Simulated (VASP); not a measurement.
# InGaAs2 (Cm) in VASP: settings compared, part 2 of 2

VASP 6.6.1.

### Step 4. Relaxation of cell and atoms, PBEsol

INCAR reads:

```
ALGO = Normal ; EDIFF = 1E-6
EDIFFG = -0.01 ; ENCUT = 600
GGA = PS ; IBRION = 2
ISIF = 3 ; ISMEAR = 0
KPAR = 2 ; LASPH = True
LCHARG = False ; LREAL = False
LWAVE = False ; NELM = 100
NSW = 60 ; PREC = Accurate
SIGMA = 0.02
```

KPOINTS reads:

```
k-points
0
Gamma
  2 2 2
```

POSCAR reads:

```
InGaAs2
1.0
   -2.9643263600     -5.9286527100      2.9643263600
    2.9643263600      2.9643263600      5.9286527100
   -5.9286527100      5.9286527100      0.0000000000
In Ga As
4 4 8
Direct
    0.0000000000      0.0000000000      0.0000000000
    0.0000000000      0.0000000000      0.5000000000
    0.5000000000      0.2500000000      0.3750000000
    0.5000000000      0.2500000000      0.8750000000
    0.0000000000      0.5000000000      0.2500000000
    0.5000000000      0.7500000000      0.1250000000
    0.0000000000      0.5000000000      0.7500000000
    0.5000000000      0.7500000000      0.6250000000
    0.1250000000      0.1875000000      0.2812500000
    0.6250000000      0.4375000000      0.1562500000
    0.1250000000      0.6875000000      0.0312500000
    0.1250000000      0.1875000000      0.7812500000
    0.6250000000      0.4375000000      0.6562500000
    0.1250000000      0.6875000000      0.5312500000
    0.6250000000      0.9375000000      0.4062500000
    0.6250000000      0.9375000000      0.9062500000
```

Potentials or basis: VASP PAW PBE potentials, release 64 (In_d, Ga_d, As).

The run is started by

```console
cat potpaw_PBE.64/In_d/POTCAR potpaw_PBE.64/Ga_d/POTCAR potpaw_PBE.64/As/POTCAR > POTCAR
mpirun -np 8 vasp_std > vasp.out
```

OUTCAR:

```text
EDIFF = 1E-6
   EDIFFG = -0.01
   ENCUT = 600
   GGA = PS
   IBRION = 2
   ISIF = 3
   ISMEAR = 0
   LASPH = True
   LREAL = False
   NELM = 100
   NSW = 60
   PREC = Accurate

 ion  position               nearest neighbor table
   1  0.000  0.000  0.000-  12 2.57   9 2.57  11 2.57  16 2.57
   2  0.000  0.000  0.500-   9 2.57  12 2.57  14 2.57  15 2.57
   3  0.500  0.250  0.375-  10 2.57  13 2.57   9 2.57  15 2.57
   4  0.500  0.250  0.875-  13 2.57  10 2.57  12 2.57  16 2.57
   5  0.000  0.500  0.250-  11 2.57  14 2.57   9 2.57  10 2.57
   6  0.500  0.750  0.125-  16 2.57  15 2.57  10 2.57  11 2.57
[... 8 lines left out ...]
  15  0.625  0.938  0.406-   8 2.57   6 2.57   2 2.57   3 2.57
  16  0.625  0.938  0.906-   6 2.57   8 2.57   1 2.57   4 2.57

  LATTYP: Found a triclinic cell.
 ALAT       =     8.3843810691
 B/A-ratio  =     2.1794494727
 C/A-ratio  =     2.5000000008
 COS(alpha) =     0.0229415724
 COS(beta)  =     0.5999999995
 COS(gamma) =     0.8029550684

  Lattice vectors:

 A1 = (   5.9286527100,  -5.9286527100,   0.0000000000)
 A2 = (  17.7859581400,  -2.9643263500,   2.9643263500)
 A3 = (  -2.9643263700, -20.7502844900,   0.0000000100)

Analysis of symmetry for initial positions (statically):
=====================================================================
 Subroutine PRICEL returns following result:

  LATTYP: Found a base centered monoclinic cell.
 ALAT       =    13.9039230634
 B/A-ratio  =     0.3015113443
 C/A-ratio  =     0.5222329678
 COS(beta)  =    -0.1740776563

  Lattice vectors:

 A1 = (  -5.9286527150,  -2.9643263550,   2.9643263600)
 A2 = (  -2.9643263600,  -5.9286527100,   2.9643263600)
 A3 = (   2.9643263600,   2.9643263600,   5.9286527100)

   2 primitive cells build up your supercell.

 Routine SETGRP: Setting up the symmetry group for a
 triclinic supercell.

 Subroutine GETGRP returns: Found  1 space group operations
 (whereof  1 operations were pure point group operations)
 out of a pool of  2 trial point group operations.

The static configuration has the point symmetry C_1 .

Analysis of symmetry for dynamics (positions and initial velocities):
=====================================================================
 Subroutine PRICEL returns following result:

  LATTYP: Found a base centered monoclinic cell.
 ALAT       =    13.9039230634
 B/A-ratio  =     0.3015113443
 C/A-ratio  =     0.5222329678
 COS(beta)  =    -0.1740776563

  Lattice vectors:

 A1 = (  -5.9286527150,  -2.9643263550,   2.9643263600)
 A2 = (  -2.9643263600,  -5.9286527100,   2.9643263600)
 A3 = (   2.9643263600,   2.9643263600,   5.9286527100)

   2 primitive cells build up your supercell.

 Routine SETGRP: Setting up the symmetry group for a
 triclinic supercell.

 Subroutine GETGRP returns: Found  1 space group operations
 (whereof  1 operations were pure point group operations)
[... 84 lines left out ...]
   ions per type =               4   4   8
   NGX,Y,Z   is equivalent  to a cutoff of  13.74, 13.74, 13.88 a.u.
   NGXF,Y,Z  is equivalent  to a cutoff of  27.47, 27.47, 27.76 a.u.
 SYSTEM =  unknown system
   PREC   = accura    normal or accurate (medium, high low for compatibility)
   ISTART =      0    job   : 0-new  1-cont  2-samecut
   ICHARG =      2    charge: 1-file 2-atom 10-const
   ISPIN  =      1    spin polarized calculation?
   LNONCOLLINEAR =      F non collinear calculations
   LSORBIT =      F    spin-orbit coupling
   LASPH  =      T    aspherical Exc in radial PAW
   ENCUT  =  600.0 eV  44.10 Ry    6.64 a.u.  14.50 14.50 16.75*2*pi/ulx,y,z
   NELM   =    100;   NELMIN=  2; NELMDL= -5     # of ELM steps
   EDIFF  = 0.1E-05   stopping-criterion for ELM
   LREAL  =      F    real-space projection
   EDIFFG = -.1E-01   stopping-criterion for IOM
   NSW    =     60    number of steps for IOM
   IBRION =      2    ionic relax: 0-MD 1-quasi-New 2-CG
   NFREE  =      1    steps in history (QN), initial steepest desc. (CG)
   ISIF   =      3    stress and relaxation
   ISYM   =      2    0-nonsym 1-usesym 2-fastsym
   POTIM  = 0.5000    time-step for ionic-motion
   TEBEG  =    0.0;   TEEND  =   0.0 temperature during run
   PSTRESS=    0.0 pullay stress
   NELECT =     144.0000    total number of electrons
   NUPDOWN=      -1.0000    fix difference up-down
   EMIN   =  10.00;   EMAX   =-10.00  energy-range for DOS
   EFERMI =   0.00;   METHOD = LEGACY
   ISMEAR =     0;   SIGMA  =   0.02  broadening in eV -4-tet -1-fermi 0-gaus
   EFERMI_NEDOS =   21; number of points for ismear=-14 and -15
   IALGO  =     38    algorithm
   IMIX   =      4    mixing-type and parameters
     AMIX     =   0.40;   BMIX     =  1.00
     AMIX_MAG =   1.60;   BMIX_MAG =  1.00
  volume/ion in A,a.u.               =      26.05       175.78
  Fermi-wavevector in a.u.,A,eV,Ry     =   1.148761  2.170843 17.954951  1.319652
  Thomas-Fermi vector in A             =   2.285434
   LORBIT       =      0    0 simple, 1 ext, 2 COOP (PROOUT), +10 PAW based schemes
   GGA     = PS    functional components
   LHFCALC =     F    Hartree Fock is set to
   AEXX    =    0.0000 exact exchange contribution
   IVDW    =     0    specifies the selected vdW correction
   LEPSILON=     F    determine dielectric tensor
   LRPA    =     F    only Hartree local field effects (RPA)
 conjugate gradient relaxation of ions
 non-spin polarized calculation
 Gauss-broadening in eV      SIGMA  =   0.02
  energy-cutoff  :      600.00
  volume of cell :      416.77
 maximum number of plane-waves:     13953
 NGX is ok and might be reduce to    60
   NGX = 29   NGY = 29   NGZ = 33

--------------------------------------- Ionic step        1  -------------------------------------------

 number of electron     144.0000018 magnetization

 Free energy of the ion-electron system (eV)
  ---------------------------------------------------
  ext. energy  EPLUGINS =         0.00000000
  ---------------------------------------------------
  free energy    TOTEN  =       -68.95842433 eV

  energy without entropy =      -68.95461041  energy(sigma->0) =      -68.95651737

------------------------ aborting loop because EDIFF is reached ----------------------------------------

  FORCE on cell =-STRESS in cart. coord.  units (eV):
  Direction    XX          YY          ZZ          XY          YZ          ZX
  --------------------------------------------------------------------------------------
  -------------------------------------------------------------------------------------
  Total       -0.7166620     -0.7046986     -1.8058320     -1.0622903      0.0270561      0.0724437
  in kB       -2.7550339     -2.7090434     -6.9420845     -4.0837184      0.1040107      0.2784921
  external PRESSURE =      -4.1353873 kB  Pullay stress =       0.0000000 kB
[... 131 lines left out ...]
  FREE ENERGIE OF THE ION-ELECTRON SYSTEM (eV)
  ---------------------------------------------------
  free  energy   TOTEN  =       -69.5942691509 eV

  energy  without entropy=      -69.5915365306  energy(sigma->0) =      -69.59290284

[... ionic steps 4 to 20 ...]

--------------------------------------- Ionic step       21  -------------------------------------------

 number of electron     143.9999977 magnetization

------------------------ aborting loop because EDIFF is reached ----------------------------------------
[... 95 lines left out ...]
--------------------------------------- Ionic step       23  -------------------------------------------

 number of electron     143.9999978 magnetization

 Free energy of the ion-electron system (eV)
  ---------------------------------------------------
  ext. energy  EPLUGINS =         0.00000000
  ---------------------------------------------------
  free energy    TOTEN  =       -69.67589007 eV

  energy without entropy =      -69.67583468  energy(sigma->0) =      -69.67586237

 E-fermi :   3.9981     XC(G=0):  -9.4461

 val. band max:        3.9584866229   @ k =   0.0000   0.0000   0.0000
 cond. band min:       4.0377885720   @ k =   0.0000   0.0000   0.0000
 fundamental gap:      0.0793019491
 Fermi energy:         3.9981376733

 k-point     1 :       0.0000    0.0000    0.0000
  band No.  band energies     occupation
      1     -10.8186      2.00000
      2     -10.8146      2.00000
      3     -10.8030      2.00000
      4     -10.7978      2.00000
      5     -10.7954      2.00000
      6     -10.7785      2.00000
[... 685 lines left out ...]
     83       7.3275      0.00000
     84       7.3275      0.00000
 [bands above 84 left out]

------------------------ aborting loop because EDIFF is reached ----------------------------------------

  FORCE on cell =-STRESS in cart. coord.  units (eV):
  Direction    XX          YY          ZZ          XY          YZ          ZX
  --------------------------------------------------------------------------------------
  -------------------------------------------------------------------------------------
  Total       -0.0062765     -0.0689039      0.0421946      0.0281221      0.0038982     -0.0009821
  in kB       -0.0246478     -0.2705834      0.1656966      0.1104346      0.0153080     -0.0038568
  external PRESSURE =      -0.0431782 kB  Pullay stress =       0.0000000 kB
[... 31 lines left out ...]
  FREE ENERGIE OF THE ION-ELECTRON SYSTEM (eV)
  ---------------------------------------------------
  free  energy   TOTEN  =       -69.6758900673 eV

  energy  without entropy=      -69.6758346795  energy(sigma->0) =      -69.67586237

 reached required accuracy - stopping structural energy minimisation
```

Run time: 31 min. Hardware: 8 MPI ranks of Intel Xeon Platinum 8259CL at 2.50GHz (Skylake/Cascade Lake), shared host; peak memory 0.35 GiB.

Results:

| Property | Result |
| --- | --- |
| Free energy | -69.6759 eV |
| Relaxed volume | 25.50 Å³/atom |
| Relaxed cell | a = 7.209 Å, b = 7.205 Å, c = 8.335 Å, α = 89.67°, β = 106.80°, γ = 99.81° |
| Space group after relaxing (to 0.05 Å) | P1 (No. 1) |
| Energy gained by relaxing | 44.8 meV/atom |
| Ionic steps | 23 |
| Pressure after relaxing | 0.0 GPa |
| Largest force after relaxing | 0.006 eV/Å |
| Band gap on the k mesh | 0.08 eV |

Forces in eV/Å, atoms in the order of the input:
```
In   0.000 -0.004 -0.001
In   0.000 -0.004 -0.001
In   0.003  0.000 -0.003
In   0.003  0.000 -0.003
Ga   0.000 -0.002  0.003
Ga   0.004  0.004 -0.002
Ga   0.000 -0.002  0.003
Ga   0.004  0.004 -0.002
As  -0.002 -0.001  0.004
As  -0.002  0.001  0.002
As  -0.003  0.001 -0.005
As  -0.002 -0.001  0.004
As  -0.002  0.001  0.002
As  -0.003  0.001 -0.005
As   0.000  0.002  0.001
As   0.000  0.002  0.001
```

The path:
| step | energy change (eV) | largest force (eV/Å) | pressure (GPa) | volume (Å³) |
| --- | --- | --- | --- | --- |
| 1 | 0.0000 | 1.3036 | -0.41 | 416.77 |
| 2 | -0.4444 | 0.7283 | -0.31 | 412.72 |
| 3 | -0.6358 | 0.4721 | 0.11 | 407.55 |
| 4 | -0.6369 | 0.4389 | 0.09 | 407.91 |
| 5 | -0.6908 | 0.2643 | -0.05 | 408.36 |
| 6 | -0.6927 | 0.2652 | -0.08 | 408.46 |
| 7 | -0.7080 | 0.0981 | 0.01 | 407.66 |
| 8 | -0.7081 | 0.0912 | 0.00 | 407.72 |
| 9 | -0.7105 | 0.0577 | 0.01 | 407.69 |
| 10 | -0.7113 | 0.0737 | 0.01 | 407.67 |
| 11 | -0.7131 | 0.0659 | 0.02 | 407.74 |
| 12 | -0.7150 | 0.0725 | 0.00 | 407.88 |
| 13 | -0.7131 | 0.1111 | -0.03 | 408.13 |
| 14 | -0.7153 | 0.0743 | 0.00 | 407.94 |
| 15 | -0.7169 | 0.0180 | -0.01 | 407.99 |
| 16 | -0.7169 | 0.0162 | -0.01 | 408.00 |
| 17 | -0.7171 | 0.0112 | 0.00 | 407.90 |
| 18 | -0.7172 | 0.0151 | 0.02 | 407.82 |
| 19 | -0.7171 | 0.0302 | 0.04 | 407.67 |
| 20 | -0.7172 | 0.0172 | 0.03 | 407.78 |
| 21 | -0.7173 | 0.0126 | 0.00 | 407.92 |
| 22 | -0.7174 | 0.0112 | -0.01 | 408.05 |
| 23 | -0.7175 | 0.0060 | 0.00 | 407.99 |

Final structure:
```
In Ga As
1.0
    -2.94484   -5.89150    2.93082
     2.93146    2.96070    5.87841
    -5.88655    5.90118    0.02246
In Ga As
4 4 8
Cartesian
  -5.8970 2.9800 8.7727
  -2.9537 0.0294 8.7614
  -2.9559 0.0094 2.9772
  -5.8992 2.9600 2.9885
  -0.0157 2.9562 2.9902
  -0.0124 0.0173 5.8278
  -2.9590 5.9068 3.0015
  -2.9557 2.9679 5.8390
  -1.3939 1.5481 1.5373
  -1.4992 -1.4928 4.5760
  1.3917 1.4027 4.3609
  -4.3372 4.4987 1.5486
  -4.4425 1.4578 4.5872
  -1.5515 4.3533 4.3721
  -1.4522 1.5128 7.1971
  -4.3955 4.4634 7.2083
```

Levels at points of the mesh, in eV from the valence-band top:
```
           k point  band 70  band 71  band 72  band 73  band 74  band 75
(0.00, 0.00, 0.00)    -0.12    -0.03     0.00     0.08     0.80     2.17
(0.50, 0.00, 0.00)    -0.61    -0.52    -0.43     0.77     1.12     1.30
(0.00, 0.50, 0.00)    -0.98    -0.94    -0.76     0.88     1.44     1.77
(0.50, 0.50, 0.00)    -1.00    -0.77    -0.41     0.79     1.42     1.65
(0.00, 0.00, 0.50)    -1.07    -0.51    -0.51     2.04     2.04     2.54
(0.50, 0.00, 0.50)    -1.31    -1.01    -1.01     2.14     2.14     2.48
(0.00, 0.50, 0.50)    -0.91    -0.75    -0.75     1.94     1.94     2.42
(0.50, 0.50, 0.50)    -1.58    -1.26    -1.26     2.17     2.17     2.27
```

Caveat: the k mesh is coarse (spacing up to 0.46 Å⁻¹), so the values aren't converged; the PAW data sets were made with another functional, which shifts forces and pressure a little; spin-orbit coupling is left out, which moves the levels of the heavy elements. As with any semilocal functional, this PBEsol gap is likely too small.
